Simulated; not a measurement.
Level of theory: DFT PBE, scalar-relativistic, plane waves, PAW. All cells share a 420 eV cutoff and Γ-centred k meshes spaced at most about 0.3 Å⁻¹ (about 0.25 or finer for metals, 2π included). No spin polarisation.

All energies are static (0 K, no zero-point motion).

Compare these two cells of MgHgBr3, each relaxed at this level.

A.

```yaml
crystal:
  lattice:
    - [7.66716, 0.00000, 0.00000]
    - [-3.83358, 6.63996, 0.00000]
    - [0.00000, 0.00000, 5.42301]
  atoms:
    - { symbol: Mg, position: [0.00000, 0.00000, 0.50000] }
    - { symbol: Hg, position: [0.00000, 0.00000, 0.00000] }
    - { symbol: Br, position: [0.33649, 0.00000, 0.00000] }
    - { symbol: Br, position: [0.00000, 0.33649, 0.00000] }
    - { symbol: Br, position: [0.66351, 0.66351, 0.00000] }
```

B.

```yaml
crystal:
  lattice:
    - [5.53831, 0.00000, 0.00000]
    - [0.00000, 5.53831, 0.00000]
    - [0.00000, 0.00000, 5.53831]
  atoms:
    - { symbol: Mg, position: [0.50000, 0.50000, 0.50000] }
    - { symbol: Hg, position: [0.00000, 0.00000, 0.00000] }
    - { symbol: Br, position: [0.50000, 0.00000, 0.00000] }
    - { symbol: Br, position: [0.00000, 0.50000, 0.00000] }
    - { symbol: Br, position: [0.00000, 0.00000, 0.50000] }
```

**Question.** Which form is favoured at zero pressure, and by what margin per atom?

**Answer.** B is lower, by 98 meV/atom. A has space group P-62m (No. 189), 55.2 Å³/atom and no gap on its mesh; B has the cubic perovskite type, space group Pm-3m (No. 221), 34.0 Å³/atom and no gap. Counting Br atoms around Hg and Mg (those within 1.25 times the shortest such distance or 1.15 times the sum of covalent radii; the shortest distance is added where it is long for a bond), A has Mg 6 from 3.7 Å, Hg 3 and B has Mg 12 from 3.9 Å, Hg 6. In A, around Mg lie 2 Hg at 2.71 Å; Hg is surrounded by 3 Br at 2.58 Å and 2 Mg at 2.71 Å; Br is surrounded by 1 Hg at 2.58 Å. In B, Mg has 12 Br at 3.92 Å (long contacts); Hg has 6 Br at 2.77 Å; Br is surrounded by 2 Hg at 2.77 Å, 4 Mg at 3.92 Å and 8 Br at 3.92 Å. Both come from invented guesses. The lowest form computed isn't among them: it has the cubic perovskite type, space group Pm-3m (No. 221), 29.7 Å³/atom and lies 0.49 eV/atom below the best shown.

Weakly bound directions are ill-defined at this level, which has no dispersion term (P-62m), and this can change margins and order among such cells. Spin–orbit coupling, which can matter for Hg, is left out. In P-62m, Pm-3m an odd number of electrons in the primitive cell allows no gap without spin; a larger cell or a magnetic state could open one. Cells relaxed within their symmetry can be saddle points. Some structure types and database cells were kept out of the candidates from the start, so a known form may be missing.
